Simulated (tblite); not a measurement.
**ZnCdTe2 at GFN2-xTB (tblite): moving one setting at a time**

Which settings matter? One reference run, then one change at a time; some changes are unwise on purpose.

Computed with tblite 0.8.0 (GFN2-xTB (tblite), atoms fixed, no spin polarisation, unless a step's input says otherwise).

**1. The system as given**

It takes space group R3m (No. 160, trigonal). Conventional cell: a = 4.471 Å, b = 4.471 Å, c = 22.070 Å, α = 90.00°, β = 90.00°, γ = 120.00°. Zn (site symmetry 3m) is surrounded by 4 Te at 2.64 to 2.70 Å. Around Cd (site symmetry 3m) lie 4 Te at 2.80 to 2.83 Å. Te (site symmetry 3m) has 3 Zn at 2.70 Å and 1 Cd at 2.83 Å as nearest neighbours. Around Te (site symmetry 3m) lie 1 Zn at 2.64 Å and 3 Cd at 2.80 Å.

Coordinates:

```
CELL_PARAMETERS angstrom
2.23565 1.29075 7.35675
-2.23565 1.29075 7.35675
0.00000 -2.58151 7.35675
ATOMIC_POSITIONS crystal
Zn 0.00048 0.00048 0.00048
Cd 0.49844 0.49844 0.49844
Te 0.37043 0.37043 0.37043
Te 0.88065 0.88065 0.88065
```

The structure type (ordered alloy on zincblende lattice) is imposed and need not be the compound's stable one.

**2. The reference run**

Input file run.py:

```python
import json
from ase import Atoms
from ase.build import make_supercell
from ase.units import Bohr, GPa, Hartree
from tblite.interface import Calculator

atoms = Atoms(['Zn', 'Cd', 'Te', 'Te'],
              cell=[[2.23565279, 1.29075474, 7.3567497], [-2.23565279, 1.29075474, 7.3567497], [0.0, -2.58150949, 7.3567497]],
              scaled_positions=[[1.000483252, 0.000483252, 0.000483252], [0.498441094, 0.498441094, 0.498441094], [0.370425155, 0.370425155, 0.370425155], [0.880650499, 0.880650499, 0.880650499]],
              pbc=True)
cluster = make_supercell(atoms, [[0, 3, -3], [3, -3, 0], [-1, -1, -1]])
calc = Calculator('GFN2-xTB', cluster.numbers, cluster.positions / Bohr, lattice=cluster.cell[:] / Bohr, periodic=cluster.pbc)
calc.set('temperature', 0.02 / Hartree)
calc.set('max-iter', 150)
res = calc.singlepoint()
levels = res.get('orbital-energies') * Hartree
nv = round(res.get('orbital-occupations').sum() / 2)
cells = len(cluster) // len(atoms)
out = {'energy_per_cell': res.get('energy') * Hartree / cells, 'homo': levels[nv - 1], 'lumo': levels[nv],
       'stress': (-res.get('virial') * Hartree / cluster.get_volume() / GPa).tolist(), 'charges': res.get('charges')[:len(atoms)].tolist(), 'electrons': 2 * nv / cells}
json.dump(out, open('results.json', 'w'))
for key, value in out.items():
    print(key, value)
```

Command:

```console
python run.py
```

Log:

```text
------------------------------------------------------------
  cycle        total energy    energy error   density error
------------------------------------------------------------
      1     -182.6325572570  -1.8312757E+02   6.6574631E-01
      2     -159.0225034764   2.3610054E+01   6.9727929E-01
      3     -191.7726846950  -3.2750181E+01   4.2312030E-01
      4     -201.4114932719  -9.6388086E+00   1.6466411E-01
      5     -204.0308705947  -2.6193773E+00   8.0839715E-02
      6     -202.8082082240   1.2226624E+00   1.0243658E-01
      7     -204.0688307430  -1.2606225E+00   3.9599537E-02
      8     -204.0668176304   2.0131126E-03   2.6127575E-02
      9     -204.0578227206   8.9949097E-03   2.3300800E-02
     10     -204.0454339451   1.2388776E-02   2.5601869E-02
     11     -204.0665761727  -2.1142228E-02   8.0073856E-03
     12     -204.0693254860  -2.7493133E-03   6.2475714E-03
     13     -204.0750712196  -5.7457336E-03   2.7240268E-03
     14     -204.0762146046  -1.1433850E-03   6.2571610E-04
     15     -204.0762389019  -2.4297255E-05   2.0426576E-04
     16     -204.0762391796  -2.7774703E-07   1.5044114E-04
     17     -204.0762406575  -1.4778030E-06   1.0430049E-04
     18     -204.0762415945  -9.3704929E-07   6.4451404E-05
     19     -204.0762419660  -3.7152458E-07   3.9367724E-05
     20     -204.0762419898  -2.3822253E-08   2.7460870E-05
     21     -204.0762419925  -2.6437306E-09   1.0755091E-05
------------------------------------------------------------

 total:                                   9.118 sec
energy_per_cell -205.67397775036548
homo -9.357491110546198
lumo -7.175549288132178
stress [[3.728044475508938, -1.161200934616356e-05, 1.913784940012502e-07], [-1.1612009346156314e-05, 3.7280306141298882, -9.460190590784753e-08], [1.9137849400414048e-07, -9.460190599979653e-08, 2.2258415489406227]]
charges [0.11141440536029001, -0.0017907755412991389, -0.039911775171394576, -0.06971320617301374]
electrons 16.0
```

It took 9.8 s on 1 thread of Arm Neoverse V1, shared host; peak memory 0.16 GiB.

Gap 2.18 eV; pressure 3.2 GPa. The 108 atoms of the cluster fold only a few k-points onto the zone centre, so gap and energy may not be converged in the cluster's size.

**3. Change: accuracy = 10.0**

run.py, as its differences from that of step 2:

```diff
@@ -14,2 +14,3 @@
 calc.set('max-iter', 150)
+calc.set('accuracy', 10.0)
 res = calc.singlepoint()
```

Command:

```console
python run.py
```

Log:

```text
------------------------------------------------------------
  cycle        total energy    energy error   density error
------------------------------------------------------------
      1     -182.6325580452  -1.8312757E+02   6.6574642E-01
      2     -159.0225174800   2.3610041E+01   6.9727957E-01
      3     -191.7726998239  -3.2750182E+01   4.2312035E-01
      4     -201.4114948152  -9.6387950E+00   1.6466403E-01
      5     -204.0308704356  -2.6193756E+00   8.0839626E-02
      6     -202.8082118226   1.2226586E+00   1.0243651E-01
      7     -204.0688305739  -1.2606188E+00   3.9599408E-02
      8     -204.0668176059   2.0129681E-03   2.6127506E-02
      9     -204.0578235607   8.9940451E-03   2.3300857E-02
     10     -204.0454320785   1.2391482E-02   2.5602394E-02
     11     -204.0665755554  -2.1143477E-02   8.0074094E-03
     12     -204.0693252208  -2.7496654E-03   6.2475436E-03
     13     -204.0750709100  -5.7456892E-03   2.7240287E-03
     14     -204.0762143025  -1.1433925E-03   6.2571010E-04
     15     -204.0762385992  -2.4296700E-05   2.0426570E-04
     16     -204.0762388770  -2.7775016E-07   1.5044106E-04
------------------------------------------------------------

 total:                                   7.526 sec
energy_per_cell -205.6739746104444
homo -9.35780021600837
lumo -7.17442793569622
stress [[3.726006376137128, -1.1688894625968191e-05, 2.3559300565179908e-07], [-1.1688894625767443e-05, 3.7259927193930302, 3.1652076051269305e-09], [2.3559300583646206e-07, 3.1652075124405124e-09, 2.2238035627114425]]
charges [0.11185537515742716, -0.0013591828280843377, -0.04027388620211261, -0.06992254197545472]
electrons 16.0
```

It took 8.2 s on 1 thread of Arm Neoverse V1, shared host; peak memory 0.16 GiB.

Against the reference run the gap moves by 0.00 eV and the energy by 0.0 meV/atom.

**4. Change: temperature = 0.3**

run.py, as its differences from that of step 3:

```diff
@@ -12,5 +12,4 @@
 calc = Calculator('GFN2-xTB', cluster.numbers, cluster.positions / Bohr, lattice=cluster.cell[:] / Bohr, periodic=cluster.pbc)
-calc.set('temperature', 0.02 / Hartree)
+calc.set('temperature', 0.3 / Hartree)
 calc.set('max-iter', 150)
-calc.set('accuracy', 10.0)
 res = calc.singlepoint()
```

Command:

```console
python run.py
```

Log:

```text
------------------------------------------------------------
  cycle        total energy    energy error   density error
------------------------------------------------------------
      1     -182.6331826914  -1.8312820E+02   6.6573773E-01
      2     -159.1139835603   2.3519199E+01   6.9925030E-01
      3     -191.9020922569  -3.2788109E+01   4.2357906E-01
      4     -201.4097505549  -9.5076583E+00   1.6578342E-01
      5     -204.0283989298  -2.6186484E+00   8.2403478E-02
      6     -202.8260268066   1.2023721E+00   1.0452010E-01
      7     -204.0737576394  -1.2477308E+00   3.9456023E-02
      8     -204.0683882879   5.3693515E-03   2.7403255E-02
      9     -204.0544182185   1.3970069E-02   2.4544876E-02
     10     -204.0592225438  -4.8043253E-03   2.3487297E-02
     11     -204.0738004467  -1.4577903E-02   7.1289305E-03
     12     -204.0768170423  -3.0165955E-03   4.7234405E-03
     13     -204.0803083740  -3.4913317E-03   1.2504615E-03
     14     -204.0805320489  -2.2367491E-04   5.1396569E-04
     15     -204.0805380290  -5.9801193E-06   3.0617239E-04
     16     -204.0805455987  -7.5697290E-06   1.7524704E-04
     17     -204.0805467464  -1.1476792E-06   1.1124613E-04
     18     -204.0805461915   5.5489093E-07   1.1683315E-04
     19     -204.0805464154  -2.2390324E-07   1.0063479E-04
     20     -204.0805472421  -8.2665414E-07   2.8784165E-05
     21     -204.0805472785  -3.6441662E-08   1.3918237E-05
------------------------------------------------------------

 total:                                   9.295 sec
energy_per_cell -205.67831674297247
homo -9.359855697952801
lumo -7.160876885642403
stress [[3.836445012313935, -1.158453203634328e-05, 1.821246154063497e-07], [-1.1584532036507977e-05, 3.8364311734050225, -9.630658910614288e-08], [1.8212461531254082e-07, -9.630658897905696e-08, 2.3394528179601455]]
charges [0.11136664580512556, -0.0021542493324230305, -0.04011159766387562, -0.06910259576624403]
electrons 16.0
```

It took 10 s on 1 thread of Arm Neoverse V1, shared host; peak memory 0.16 GiB.

Against the reference run the gap moves by +0.02 eV and the energy by -1.1 meV/atom.

**5. Change: mixer-damping = 0.1**

run.py, as its differences from that of step 4:

```diff
@@ -12,4 +12,5 @@
 calc = Calculator('GFN2-xTB', cluster.numbers, cluster.positions / Bohr, lattice=cluster.cell[:] / Bohr, periodic=cluster.pbc)
-calc.set('temperature', 0.3 / Hartree)
+calc.set('temperature', 0.02 / Hartree)
 calc.set('max-iter', 150)
+calc.set('mixer-damping', 0.1)
 res = calc.singlepoint()
```

Command:

```console
python run.py
```

Log:

```text
------------------------------------------------------------
  cycle        total energy    energy error   density error
------------------------------------------------------------
      1     -182.6325572570  -1.8312757E+02   6.6574631E-01
      2     -197.7257730815  -1.5093216E+01   4.8489535E-01
      3     -203.1446851313  -5.4189120E+00   2.8977714E-01
      4     -203.2630733999  -1.1838827E-01   1.8044161E-01
      5     -201.4809341754   1.7821392E+00   1.0220479E-01
      6     -204.0563700297  -2.5754359E+00   5.3808147E-02
      7     -203.4369200957   6.1944993E-01   5.5706301E-02
      8     -203.2127640900   2.2415601E-01   5.3510506E-02
      9     -203.8656046947  -6.5284060E-01   2.8371283E-02
     10     -203.9888305334  -1.2322584E-01   1.9953841E-02
     11     -204.0124902394  -2.3659706E-02   1.7977113E-02
     12     -203.9064750595   1.0601518E-01   2.5385864E-02
     13     -203.4435383333   4.6293673E-01   4.8474173E-02
     14     -203.9430373374  -4.9949900E-01   2.1566804E-02
     15     -203.9827679060  -3.9730569E-02   1.8066325E-02
     16     -204.0722871281  -8.9519222E-02   3.7975171E-03
     17     -204.0758568744  -3.5697463E-03   2.3017365E-03
     18     -204.0757849838   7.1890594E-05   2.0207279E-03
     19     -204.0762351680  -4.5018413E-04   2.2093741E-04
     20     -204.0762368280  -1.6600395E-06   1.7654247E-04
     21     -204.0762384237  -1.5957113E-06   1.1767139E-04
     22     -204.0762401214  -1.6976659E-06   8.9011563E-05
     23     -204.0762419126  -1.7912642E-06   2.0414602E-05
     24     -204.0762419575  -4.4869978E-08   1.2366969E-05
------------------------------------------------------------

 total:                                   9.675 sec
energy_per_cell -205.67397771510372
homo -9.357543298980827
lumo -7.175404868878754
stress [[3.7277254707764254, -1.1650590911490853e-05, 2.2159595599500194e-07], [-1.1650590911489365e-05, 3.7277116902902954, -5.97079361455056e-08], [2.215959560107408e-07, -5.970793603844264e-08, 2.2255518897139708]]
charges [0.11147756272956455, -0.0017476128831203086, -0.039973639218930046, -0.06975650898407232]
electrons 16.0
```

Wall time 10 s (1 thread of Arm Neoverse V1, shared host); peak memory 0.16 GiB.

Against the reference run the gap moves by 0.00 eV and the energy by 0.0 meV/atom.

**6. Change: max-iter = 2**

run.py, as its differences from that of step 5:

```diff
@@ -13,4 +13,3 @@
 calc.set('temperature', 0.02 / Hartree)
-calc.set('max-iter', 150)
-calc.set('mixer-damping', 0.1)
+calc.set('max-iter', 2)
 res = calc.singlepoint()
```

Command:

```console
python run.py
```

Log:

```text
[... start of the log left out ...]
------------------------------------------------------------
  cycle        total energy    energy error   density error
------------------------------------------------------------
      1     -182.6325572570  -1.8312757E+02   6.6574631E-01
      2     -159.0225034764   2.3610054E+01   6.9727929E-01
------------------------------------------------------------

 total:                                   5.686 sec
tblite.exceptions.TBLiteRuntimeError: SCF not converged in 2 cycles
```

It took 6.4 s on 1 thread of Arm Neoverse V1, shared host; peak memory 0.16 GiB.

The run did not converge.

**7. Change: cluster = 1x1x1**

run.py, as its differences from that of step 6:

```diff
@@ -10,6 +10,6 @@
               pbc=True)
-cluster = make_supercell(atoms, [[0, 3, -3], [3, -3, 0], [-1, -1, -1]])
+cluster = make_supercell(atoms, [[0, 1, -1], [1, -1, 0], [-1, -1, -1]])
 calc = Calculator('GFN2-xTB', cluster.numbers, cluster.positions / Bohr, lattice=cluster.cell[:] / Bohr, periodic=cluster.pbc)
 calc.set('temperature', 0.02 / Hartree)
-calc.set('max-iter', 2)
+calc.set('max-iter', 150)
 res = calc.singlepoint()
```

Command:

```console
python run.py
```

Log:

```text
[... start of the log left out ...]
    123     -20.59932792051  -5.0343037E-02   1.6139215E-01
    124     -20.77892073937  -1.7959282E-01   1.4354800E-01
    125     -20.84582793016  -6.6907191E-02   1.3684579E-01
    126     -21.02384462034  -1.7801669E-01   1.2420046E-01
    127     -21.06560934921  -4.1764729E-02   1.2089680E-01
    128     -21.08593451221  -2.0325163E-02   1.1756079E-01
    129     -21.12642810570  -4.0493593E-02   1.0501251E-01
    130     -21.07710665322   4.9321452E-02   1.0075445E-01
    131     -21.13136142095  -5.4254768E-02   9.5100005E-02
    132     -21.13199205473  -6.3063378E-04   9.4822887E-02
    133     -21.16623679715  -3.4244742E-02   8.9254269E-02
    134     -21.17088038527  -4.6435881E-03   9.2557879E-02
    135     -21.17446483941  -3.5844541E-03   9.0029374E-02
    136     -21.17480711409  -3.4227468E-04   9.1805163E-02
    137     -21.17483456508  -2.7450990E-05   9.1930726E-02
    138     -21.17488008733  -4.5522249E-05   9.2332856E-02
    139     -21.17939005849  -4.5099712E-03   9.4626780E-02
    140     -21.17959181084  -2.0175236E-04   9.3687532E-02
    141     -21.19518074038  -1.5588930E-02   9.3599996E-02
    142     -21.19807108043  -2.8903400E-03   8.7786163E-02
    143     -21.20965396918  -1.1582889E-02   8.5383436E-02
    144     -21.21386073549  -4.2067663E-03   8.1173334E-02
    145     -21.21678419835  -2.9234629E-03   8.0489978E-02
    146     -21.21940659478  -2.6223964E-03   7.7594978E-02
    147     -21.22319881642  -3.7922216E-03   7.6228212E-02
    148     -21.22732447064  -4.1256542E-03   7.0781593E-02
    149     -21.23064945129  -3.3249807E-03   6.8118843E-02
    150     -21.23259591692  -1.9464656E-03   6.4107261E-02
------------------------------------------------------------

 total:                                   0.904 sec
tblite.exceptions.TBLiteRuntimeError: SCF not converged in 150 cycles
```

Run time: 1.6 s. Hardware: 1 thread of Arm Neoverse V1, shared host; peak memory 0.092 GiB.

The run did not converge.

**8. What moved**

| change | ends | gap (eV) | energy (meV/atom) | pressure (GPa) | time |
| --- | --- | --- | --- | --- | --- |
| none | converged | 2.18 | 0 | 3.2 | 9.8 s |
| accuracy = 10.0 | converged | 0.00 | 0.0 | 0.0 | 8.2 s |
| temperature = 0.3 | converged | +0.02 | -1.1 | +0.1 | 10 s |
| mixer-damping = 0.1 | converged | 0.00 | 0.0 | 0.0 | 10 s |
| max-iter = 2 | not converged | – | – | – | 6.4 s |
| cluster = 1x1x1 | not converged | – | – | – | 1.6 s |

The first row holds values, the others changes from it. Keys are the program's: temperature in eV (tblite) or K (CP2K), cutoffs in Ry, CUTOFP in Å. Among the numerical settings, temperature = 0.3 moves the energy most (-1.1 meV/atom). 2 of the 5 changes gave no result. The changed runs test settings; they are no properties of the crystal.
